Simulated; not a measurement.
**Polymorphs of WS3**

Theory: DFT PBE, scalar-relativistic, plane waves, PAW. Settings: cutoff 420 eV, Γ-centred meshes spaced at most about 0.3 Å⁻¹, and about 0.25 Å⁻¹ or finer for metals (2π included), Gaussian smearing. Spin is collinear in cells that carry moments; the others ran without spin or lost their moments.

Energies over the elements count from the elements' standard structures at the same level, with no fitted energy shifts.

All energies are static (0 K, no zero-point motion). Larger cells and other orderings weren't all tried, so the list isn't exhaustive. Weakly bound directions are ill-defined at this level, which has no dispersion term (P6_3, P6_3/mmc at 33.5 Å³/atom, Pmmn), and this can change margins and order among such cells. These runs have no spin–orbit coupling, which can matter for W. Kohn–Sham gaps at this level usually fall short of measured ones. The zero gap of Cmmm, Pm-3m at 25.7 Å³/atom, P6_3/mmc at 15.8 Å³/atom, Pm-3m at 15.3 Å³/atom may come from the functional, which often closes small gaps. The reference form of S is held partly by dispersion forces, which this level lacks. Another magnetic order may lie lower.

Invented guesses were relaxed alike, and ends that match in structure, energy and magnetic state were merged. ΔE counts from the first row. Coordination counts S atoms around W (those within 1.25 times the shortest such distance or 1.15 times the sum of covalent radii; a plus sign parts nearer from farther groups). The ends were matched against large subsets of the Crystallography Open Database and the Materials Project, so a missing match doesn't prove that a structure is unreported.

```
#                                                                   reached from            type and space group  atoms  Å³/atom  coordination  ΔE (meV/atom)  gap on mesh (eV)           moments  in databases
1                             a relaxed cell, shaken at random and relaxed again                  P6_3 (No. 173)      8     31.1           W 6              0              0.82              none      no match
2                                                          ZnPd3 type (P6_3/mmc)              P6_3/mmc (No. 194)      8     33.5           W 6              8              0.48              none      no match
3                                                                    random cell                   Pmmn (No. 59)      8     31.0         W 1+4             12              0.92              none      no match
4                                                                    random cell                   Cmmm (No. 65)      4     17.9           W 6            180              0.00              none      no match
5  perovskite family, tilts a0a0a0, polar shift along [001], changed on relaxing           ReO3, Pm-3m (No. 221)      4     25.7           W 6            347              0.00              none      no match
6                                                          Na3As type (P6_3/mmc)  anti-Na3As, P6_3/mmc (No. 194)      8     15.8         W 5+6            660              0.00              none      no match
7                                                               A15 type (Pm-3n)                 Pm-3n (No. 223)      8     14.9          W 12            920              0.00              none      no match
8                                                            Cu3Pd type (P4/mmm)                P4/mmm (No. 123)      4     14.6         W 8+4           1208              0.00              none      no match
9                                                      Cu3Au (L1_2) type (Pm-3m)                 Pm-3m (No. 221)      4     15.3          W 12           1553              0.00  parallel, 0.8 μB      no match
```

The lowest: Space group P6_3 (No. 173), hexagonal, a = 9.869 Å, c = 2.946 Å. W is surrounded by 3 S at 2.29 Å, 3 S at 2.48 Å and 2 W at 2.95 Å; S is surrounded by 1 W at 2.29 Å and 1 W at 2.48 Å. Its energy over the elements is −0.372 eV/atom. It lies below the elements, which doesn't yet make it stable against other compounds or structures. An observed structure of this formula, if there is one, may be missing.

```cif
data_structure
_symmetry_space_group_name_H-M 'P6_3'
_symmetry_Int_Tables_number 173
_cell_length_a 9.8689
_cell_length_b 9.8689
_cell_length_c 2.9464
_cell_angle_alpha 90.000
_cell_angle_beta 90.000
_cell_angle_gamma 120.000
_cell_volume 248.52
loop_
_atom_site_label
_atom_site_type_symbol
_atom_site_symmetry_multiplicity
_atom_site_Wyckoff_symbol
_atom_site_fract_x
_atom_site_fract_y
_atom_site_fract_z
_atom_site_occupancy
W1 W 2 b 0.33333 0.66667 0.21144 1
S1 S 6 c 0.54510 0.82177 0.76204 1
```

The second: Space group P6_3/mmc (No. 194), hexagonal, a = 10.289 Å, c = 2.925 Å. W has 6 S at 2.38 Å and 2 W at 2.93 Å; around S lie 2 W at 2.38 Å. Counting S atoms around W, the first and the second both have W 6. Cells relaxed within their symmetry can be saddle points.

```
W S
1.0
    10.28913    0.00000    0.00000
    -5.14456    8.91064    0.00000
     0.00000    0.00000    2.92513
W S
2 6
Direct
  0.33333 0.66667 0.75000
  0.66667 0.33333 0.25000
  0.22828 0.45657 0.25000
  0.54343 0.77172 0.25000
  0.22828 0.77172 0.25000
  0.77172 0.54343 0.75000
  0.45657 0.22828 0.75000
  0.77172 0.22828 0.75000
```

Some structure types and database cells were kept out of the candidates from the start, so a known form may be missing.
